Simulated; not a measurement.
## Course of a relaxation: In2SbN

The guess for In2SbN was made by a generator: random cell by space group and Wyckoff sites (P4/mmm, No. 123). Lengths were set from tabulated atomic sizes, so they are only a guess.

```xyz
4
Lattice="4.2284 0.0000 0.0000 0.0000 4.2284 0.0000 0.0000 0.0000 5.4425" Properties=species:S:1:pos:R:3 pbc="T T T"
In    0.0000    0.0000    3.8361
In    0.0000    0.0000    1.6064
Sb    2.1142    2.1142    0.0000
N     0.0000    0.0000    0.0000
```

Computed with an electronic-structure code, DFT PBE, scalar-relativistic, plane waves, PAW. Cutoff 420 eV, Gaussian smearing, Γ-centred meshes. Cell and atoms relax first on a coarse mesh and then on a finer one. In between, the cell is made exact in the group found at 0.06 Å. In metals the finer mesh still leaves noise of several meV/atom or more. The steps can't lower the symmetry of their start. No spin polarisation.

Steps on the 4×4×4 mesh (4 atoms, 16 steps). The free energy counts from the last step; some steps are skipped; the plane-wave basis is renewed at times, which shifts energy and pressure.

| step | ΔF (meV/atom) | V (Å³/atom) | P (GPa) | largest force component (eV/Å) |
| --- | --- | --- | --- | --- |
| 1 | 2260.8 | 24.33 | 45.87 | 12.129 |
| 3 | 917.2 | 26.62 | 14.37 | 2.116 |
| 4 | 637.5 | 27.29 | 7.21 | 0.560 |
| 6 | 329.2 | 26.31 | 0.89 | 0.075 |
| 8 | 180.9 | 22.41 | 0.66 | 0.460 |
| 9 | 180.4 | 22.42 | -1.59 | 0.410 |
| 11 | 75.3 | 22.04 | 4.71 | 0.139 |
| 13 | 7.7 | 23.29 | -0.14 | 0.052 |
| 14 | 3.0 | 23.31 | -0.38 | 0.056 |
| 16 | 0.0 | 23.19 | 0.14 | 0.025 |

The relaxed structure, after a last relaxation on the converged mesh:

```
In Sb N
1.0
     3.40759    0.00000    0.00000
     0.00000    3.40759    0.00000
     0.00000    0.00000    8.47475
In Sb N
2 1 1
Direct
  0.00000 0.00000 0.70564
  0.00000 0.00000 0.29436
  0.50000 0.50000 0.00000
  0.00000 0.00000 0.00000
```

The symmetry stays P4/mmm (No. 123). The volume per atom grows by 1.1 %, from 24.3 to 24.6 Å³. The shortest distance goes from 1.61 Å (In–N) to 2.41 Å (Sb–N). The ratio c/a of the conventional cell changes by a factor of 1.93. The energy falls by about 2.2 eV/atom (the start's value is from the coarse mesh). In is surrounded by 1 N at 2.49 Å; around Sb lie 4 N at 2.41 Å; around N lie 4 Sb at 2.41 Å and 2 In at 2.49 Å.

For In2SbN, the volume per atom is 24.60 Å³, the density is 6.17 g/cm³ and the energy over the elements is +0.49 eV/atom. The gap on the 14×14×6 mesh of the 4-atom cell is 0 eV (a metal).

Energies over the elements count from the elements' standard structures at the same level (N₂ as a molecule), with no fitted energy shifts.

The last run used Gaussian smearing of 0.10 eV. Spin–orbit coupling, which can matter for Sb, is left out. Symmetry constrained the relaxation, so the result can be a saddle point. In all, the 4 runs took 6.9 min on 1 thread of Intel(R) Xeon(R) Processor @ 2.50GHz (Skylake/Cascade Lake), on a shared host. Another cell of In2SbN relaxed alike, in P-4m2, lies 188 meV/atom lower, so this cell isn't the stable form at this level.
